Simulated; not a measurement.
**What a trial cell of PtW3 relaxes into**

Level of theory: DFT r2SCAN, scalar-relativistic, plane waves, PAW. Cutoff 500 eV, Γ-centred k mesh, Gaussian smearing, no spin polarisation in the final step.

PtW3 was placed on the sites of a reported K3N cell (P6_3/mcm, No. 193), with Pt in place of N, W in place of K, at a guessed volume.

```
CELL_PARAMETERS angstrom
5.86883 0.00000 0.00000
-2.93441 5.08255 0.00000
0.00000 0.00000 5.71379
ATOMIC_POSITIONS crystal
Pt 0.00000 0.00000 0.00000
Pt 0.00000 0.00000 0.50000
W 0.26000 0.00000 0.25000
W 0.26000 0.26000 0.75000
W 0.00000 0.26000 0.25000
W 0.74000 0.00000 0.75000
W 0.74000 0.74000 0.25000
W 0.00000 0.74000 0.75000
```

Cell and atoms relax at zero pressure; the relaxation can't lower the symmetry of the start. After a coarse first stage the cell is made exact in the group found at 0.06 Å.

The zero of energy is the elements' standard structures at the same level; no fitted shifts are applied.

Task: Which crystal results?

Result: It ends in P6/mmm (No. 191). Conventional cell: a = 5.282 Å, c = 2.674 Å. Pt is coordinated by 2 Pt at 2.67 Å and 12 W at 2.96 Å; W is coordinated by 6 W at 2.64–2.67 Å and 4 Pt at 2.96 Å.

Space group P6/mmm (No. 191). a = 5.282 Å, b = 5.282 Å, c = 2.674 Å, α = 90.00°, β = 90.00°, γ = 120.00°
```json
{"atom": "Pt", "site": "1a", "symmetry": "6/mmm", "x": "0.0000", "y": "0.0000", "z": "0.0000"}
{"atom": "W", "site": "3g", "symmetry": "mmm", "x": "0.5000", "y": "0.0000", "z": "0.5000"}
```

Task: What are its volume, energy, density and gap?

Result: The volume per atom is 16.15 Å³ and the density is 19.19 g/cm³. The energy over the elements is 0.46 eV/atom and the gap on the 12×12×18 mesh is 0 eV (a metal).

The final run used a 12×12×18 mesh on its 4-atom cell and 0.10 eV smearing. For metals, differences of a few meV/atom aren't resolved. Spin–orbit coupling is left out. Symmetry constrained the relaxation, so the result can be a saddle point.

Cost: 4 runs of about 5.3 core-minutes in all, on Intel Xeon Platinum 8488C (Sapphire Rapids) (shared hosts).